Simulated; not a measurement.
All numbers below come from DFT PBE, scalar-relativistic, plane waves, PAW. All cells share a 420 eV cutoff and Γ-centred k meshes spaced about 0.3 Å⁻¹ or finer (0.25 for metals, 2π included). No spin polarisation.

Temperature and zero-point effects are left out.

Compare these two cells of HPbNO₄, each relaxed at this level.

1.

Space group P2_1/m (No. 11). a = 6.859 Å, b = 4.229 Å, c = 8.026 Å, α = 90.00°, β = 114.99°, γ = 90.00°
```csv
atom,site,symmetry,x,y,z
H,2e,m,0.2255,0.7500,0.5073
Pb,2e,m,0.3023,0.2500,0.2849
N,2e,m,0.2148,0.7500,0.8357
O,2e,m,0.3308,0.7500,0.4534
O,2e,m,0.4091,0.7500,0.8690
O,2e,m,0.1551,0.7500,0.9654
O,2e,m,0.0708,0.7500,0.6696
```

2.

Space group Pmmn:1 (No. 59). a = 4.925 Å, b = 5.597 Å, c = 7.243 Å, α = 90.00°, β = 90.00°, γ = 90.00°
| atom | site | symmetry | x | y | z |
| --- | --- | --- | --- | --- | --- |
| H | 2b | mm2 | 0.0000 | 0.5000 | 0.1932 |
| Pb | 2a | mm2 | 0.5000 | 0.5000 | 0.9526 |
| N | 2a | mm2 | 0.0000 | 0.0000 | 0.6365 |
| O | 2b | mm2 | 0.0000 | 0.5000 | 0.0586 |
| O | 4e | m.. | 0.0000 | 0.1957 | 0.7300 |
| O | 2a | mm2 | 0.0000 | 0.0000 | 0.4675 |

Task: Which is lower in energy, and by how much?

Result: Cell 1 is lower, by 56 meV/atom. Cell 1 has space group P2_1/m (No. 11), 15.1 Å³/atom and a gap of 3.07 eV on its mesh; cell 2 has space group Pmmn (No. 59), 14.3 Å³/atom and a gap of 2.75 eV. Counting O atoms around H, N and Pb (those within 1.25 times the shortest such distance or 1.15 times the sum of covalent radii; a plus sign parts nearer from farther groups; the shortest distance is added where it is long for a bond), cell 1 has H 1, Pb 3+3, N 3 and cell 2 has H 1, Pb 7 from 2.5 Å, N 3. In cell 1, H has 1 O at 0.99 Å, 1 O at 2.00 Å, 1 O at 2.63 Å, 1 N at 2.67 Å, 2 O at 2.86 Å and 3 Pb at 2.95 Å; Pb has 3 O at 2.47–2.51 Å, 2 O at 2.73–2.74 Å, 1 O at 2.92 Å, 3 H at 2.95 Å, 2 O at 3.14 Å and 1 N at 3.26 Å; N has 3 O at 1.24–1.28 Å, 1 H at 2.67 Å and 1 Pb at 3.26 Å; O on its first site has 1 H at 0.99 Å and 3 Pb at 2.47–2.51 Å; 3 more sites not described. In cell 2, H is surrounded by 1 O at 0.97 Å, 4 O at 2.75 Å, 2 N at 2.75 Å and 4 Pb at 2.99–3.02 Å; around Pb lie 4 O at 2.55–2.58 Å, 2 O at 2.80 Å, 1 N at 2.98 Å, 4 H at 2.99–3.02 Å and 1 O at 3.04 Å; N has 3 O at 1.22–1.29 Å, 2 H at 2.75 Å and 1 Pb at 2.98 Å; around O on a site of symmetry mm2 lie 1 H at 0.97 Å, 2 Pb at 2.58 Å and 2 Pb at 2.80 Å; 2 more sites not described. Both come from trial cells of a structure search, whose lowest cell (P2_1, 14.6 Å³/atom) lies 11 meV/atom below the lower of the two.

No dispersion correction is applied, so the spacing and binding between layers, chains or molecules are poorly described (P2_1/m, Pmmn), and this can change margins and order among such cells. Spin–orbit coupling, which can matter for Pb, is left out. Kohn–Sham gaps at this level usually fall short of measured ones. The missing spin–orbit coupling can work the other way here. With hydrogen, zero-point motion can shift such differences by 10 meV/atom or more. With atoms moved at random, cell 1 (by 11 meV/atom) and cell 2 (by 56 meV/atom) fell into a lower structure. Some candidate types were left out of the draw beforehand, so a known form may be missing.

Wall times, where recorded: PBE cell relaxation (3 runs, 14 atoms), 1.7 to 35 min each on one thread; PBE phonon run, 6.2 min on 15 threads. They ran on Intel Xeon Platinum 8375C (Ice Lake). Launch command of the longest: `dft run input.yaml --threads 1 --pin off --max-ram 2816MiB --backend cpu --events-out ev --progress --plain --runs-dir out`. Each time covers all that its run computed. The hosts were shared, and the program was a development build.
